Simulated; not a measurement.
Crystal: CoP.

```
Co P
1.0
     2.73911    0.00000    0.00000
     0.00000    2.73911    0.00000
     0.00000    0.00000    2.96042
Co P
1 1
Direct
  0.00000 0.00000 0.00000
  0.50000 0.50000 0.50000
```

The cell was built by a generator and needn't be a form met in nature.

Below is the output of the program for this cell. Logs are shortened: lines on timing, memory, paths and dates and some standing lists are left out, and cuts for length are marked.

```text
Warning: output.stress: scf.convergence.dr2_threshold = 1e-7 eV (the SCF's general default) is looser than the 2e-10 eV advised for a printed stress (1e-10 eV for each atom of the cell: 2). What an SCF threshold leaves in a stress goes as its square root, and in the free energy as the threshold itself, and one threshold admits the most on a small cell: of the crystals measured, under no hybrid functional and no lock of the moments, on runs that ended without the residual-converged pass, on stresses that held no estimate of that error, the worst erred by over 100 MPa in a component at 1e-7 eV an atom and by under 5 at 1e-10. Set scf.convergence.dr2_threshold to 2e-10 eV or tighter. The threshold is an SCF's pass mark: one that does not reach it within its budget of iterations ends unconverged, or closes short of it on a stop that the run arms, and scf.convergence.dr2_threshold's page says what that costs each kind of run
Warning: RAYON_NUM_THREADS=2 ignored (pool sized by the plan → 2); use --threads N
Engine: dft, aarch64-unknown-linux-gnu
Pseudopotentials: kind: paw
Pseudopotential: Co, paw, valence charge 17, recommended cutoff 420 eV (normal), Co.paw
Pseudopotential: P, paw, valence charge 5, recommended cutoff 420 eV (normal), P.paw
Functional definition: PBE
  parameter kappa = 0.804
  parameter beta = 0.06672455060314922
  exchange = pbe_x(kappa = kappa, mu = beta*pi^2/3)
  correlation = pbe_c(beta = beta)
Crystal: 2 atoms, lattice volume = 22.211 Å³
Basis set: ecut = 420 eV, 453 PW (Γ), exchange–correlation on 40×40×40 points (8 copies of the dense FFT grid, shifted against one another)
Bands: 16, of which v1, the nominal top of the filled ones, is band 11 counted from 1 (10 counted from 0)
Symmetry: 16 space group operations
Space group: P4/mmm (ITA 123), of the structure as read, at distance tolerance 2.8e-5 Å
Magnetic group: BNS 123.339 (UNI 999), of the structure as read, at distance tolerance 2.8e-5 Å
k-points: 75 of 512
Non-local potential: Co, projectors of the file, l = 0: 3, l = 1: 2, l = 2: 3, l = 3: 1
Non-local potential: P, projectors of the file, l = 0: 2, l = 1: 2, l = 2: 2
PAW form: soft (Blöchl's): semilocal exchange-correlation on the pseudo side does not see the compensation charge
PAW one-centre angular grid: Co, 590 points (default); XC on 64 Gauss nodes
PAW one-centre angular grid: P, 110 points (default); XC on 64 Gauss nodes
[... 15 lines left out ...]
SCF iter  11: F=-5881.970320 eV  HF=-5881.970320 eV  |F-HF|=1.37e-8  |Δ(HF+E_count)|=   3.19e-8  Δρ=5.42e-6 (↑5.42e-6 ↓5.17e-6)  dr2=1.80e-8  dr2_m=2.22e-10  M=0.500 μB ∫|m|=0.546 μB  ethr=4.55e-10  ⟨swp⟩=4.0  Hψ=7870  notcnv=0
SCF 1 converged in 11 iterations: F = -5881.970320 eV  dr2 = 1.80e-8
  greatest PAW one-centre occupation: 1.001 electrons in one spin orbital (limit 2), on the Co atom at site 0 (counted from 0), in its partial waves of l = 1
SCF converged after 11 iterations
Stability checked in part: among states of this total moment the steps that led to this state did not find it unstable. No probe was made; neither looks for a lower state of another moment (fixed_total_moment; see scf.lower_state_search)
Magnetization: 0.5000 μB (11.2500 up, 10.7500 down)
Absolute magnetization: 0.5464 μB (∫|ρ↑−ρ↓|, with the PAW one-centre terms)
Spin contamination: 0.0079 ħ² per cell (⟨S²⟩ above its minimum at these occupations)
Per-site moments (μB) at R_I (Å): [(0.5098210627100123, 1.005551431920826), (0.008240915626809456, 1.005551431920826)]
Free energy (F): -5881.970320 eV
Harris-Foulkes:  -5881.970320 eV  (|F-HF|=1.37e-8)
Internal energy: -5881.952121 eV  (E = F + TS)
E sigma→0 (E₀):  -5881.961221 eV
Entropy (-TS):   -0.018198 eV (-9.099 meV/atom)
Fermi energy:    17.221047 (↑ 17.205068, ↓ 17.237025) eV
--- Per-component energies (eV) ---
  E_band       = -223.496552
  E_kinetic    = 528.687273
  E_local      = -3454.123778  (includes V_loc(G=0)·N_el)
  E_nonlocal   = 491.968188
  E_hartree    = 1489.670120
  E_xc         = -222.090922
  E_vxc        = -268.264116  (∫ρ·V_xc dr)
  E_paw        = -2087.231531  (= ΣΔE_a)
  E_vpaw       = -501.094208  (= ΣTr[D̂ρ^β])
  E_aug_tail   = 0.000085  (compensation charges beyond the density's cutoff)
  E_ewald      = -2628.831557
  E_smearing   = -0.018198  (= −TS)
  E_closure    = -0.000000  (closes the sum)
  Σ components = -5881.970320   (vs F -5881.970320, Δ=0.00e0)
--- Forces (eV/Å), atoms counted from 1 ---
  atom   1  Co    -0.00000000     0.00000000     0.00000000
  atom   2  P      0.00000000    -0.00000000     0.00000000
  max |Σ_I F_I| component: 5.92e-31 eV/Å
--- Stress (GPa, compression-positive) ---
        0.419595       0.000000       0.000000
        0.000000       0.419595       0.000000
        0.000000       0.000000       0.925459
  P = ⅓ Tr σ = 0.5882 GPa (5.882 kbar)
--- Band table (eV; the first three rows and the last of 150) ---
  k-point 0 ↑: bands = ["-78.1697", "-41.5023", "-41.5023", "-41.3752", "1.4250", "13.3778", "13.4214", "15.7072", "15.7072", "15.9644", "16.3422", "18.5365", "18.5365", "23.4796", "24.3459", "25.9533"]
  k-point 1 ↑: bands = ["-78.1694", "-41.5020", "-41.5020", "-41.3794", "1.6618", "12.7225", "13.4516", "15.4244", "15.4244", "15.9302", "15.9783", "19.0351", "19.0351", "24.2337", "25.0082", "26.1279"]
  k-point 2 ↑: bands = ["-78.1688", "-41.5012", "-41.5012", "-41.3896", "2.3409", "10.8156", "13.6378", "14.9301", "14.9301", "15.8541", "16.0121", "20.1572", "20.1572", "23.9440", "26.1485", "28.5315"]
  k-point 74 ↓: bands = ["-77.5503", "-40.9281", "-40.9281", "-40.8767", "10.4666", "10.6211", "10.6211", "10.9130", "16.9508", "17.2976", "18.3968", "18.6623", "18.6623", "19.5244", "19.5244", "20.1156"]
```

Task: Write the input and the command behind it.

Result: Single point with PBE, collinear spin, ferromagnetic start. The files as run (others can give the same):

input.yaml
```yaml
crystal:
  lattice:
    - [2.73911, 0.0, 0.0]
    - [0.0, 2.73911, 0.0]
    - [0.0, 0.0, 2.96042]
  atoms:
    - { symbol: Co, position: [0.0, 0.0, 0.0], spin: 0.5 }
    - { symbol: P, position: [0.5, 0.5, 0.5] }
hamiltonian:
  xc: pbe
  pseudopotentials: { kind: paw }
magnetization:
  spin_polarized: true
  initial_magnetization: 0.5
  spin_locking: { lock_magnetization: hard }
kpoints:
  mp_grid: { grid: [8, 8, 8] }
scf:
  occupations: { method: fermi_dirac, width: 0.05 }
  lower_state_search: "off"
output:
  forces: true
  stress: true
  eigenvalues: true
```

Potentials or basis: built-in PAW.
Run with:
```sh
$ dft run input.yaml --threads 2 --pin off --max-ram 5632MiB --backend cpu --events-out ev --progress --plain --runs-dir out
```

Caveat: the total moment is fixed, so each spin has its own Fermi level; a cell with one magnetic atom can't hold antiferromagnetic order, which such compounds often take; the thresholds are loose for stress.

Time and hardware: the PBE single point behind this (2 atoms in its input) took 1.8 s of wall time on 2 threads of Arm Neoverse V2, with a peak memory of 0.3 GiB. The host was shared, and the program was a development build.
